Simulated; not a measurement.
# CdO: the cost of one run

Program: an electronic-structure code. Level of theory: reference: DFT, HSE06, plane waves, PAW. These are calculated values, not measurements.

6 further runs of the same task are left out: 1 for a known fault of the program, 5 that didn't finish.

### 1 Starting point

The structure is cubic, space group Pm-3m (No. 221). Conventional cell: a = 2.889 Å, b = 2.889 Å, c = 2.889 Å, α = 90.00°, β = 90.00°, γ = 90.00°. Around Cd (site symmetry m-3m) lie 8 O at 2.50 Å. O (site symmetry m-3m) is surrounded by 8 Cd at 2.50 Å.

Structure file:

```
Cd O
1.0
     2.88857    0.00000    0.00000
     0.00000    2.88857    0.00000
     0.00000    0.00000    2.88857
Cd O
1 1
Direct
  0.00000 0.00000 0.00000
  0.50000 0.50000 0.50000
```

### 2 The reference run

input.yaml

```yaml
crystal:
  lattice:
    - [2.8885738821, 0.0, 0.0]
    - [0.0, 2.8885738821, 0.0]
    - [0.0, 0.0, 2.8885738821]
  atoms:
    - { symbol: Cd, position: [0.0, 0.0, 0.0] }
    - { symbol: O, position: [0.5, 0.5, 0.5] }
kpoints:
  mp_grid: { grid: [4, 4, 4] }
hamiltonian:
  xc: hse06
scf:
  occupations: { method: fermi_dirac, width: 0.02 }
  n_extra_bands: 4
output:
  forces: true
  stress: true
  eigenvalues: true
  write_density: true
  write_potential: true
  elf: true
  volumetric_format: npy
```

On the command line:

```sh
$ dft run input.yaml --threads 4 --pin off --max-ram 3686MiB --backend cpu --events-out ev --progress --plain --runs-dir out
```

Q: Estimate wall time and peak memory on 4 threads of an x86-64 CPU, shared host.

About 33 s, with a peak of 0.53 GiB.
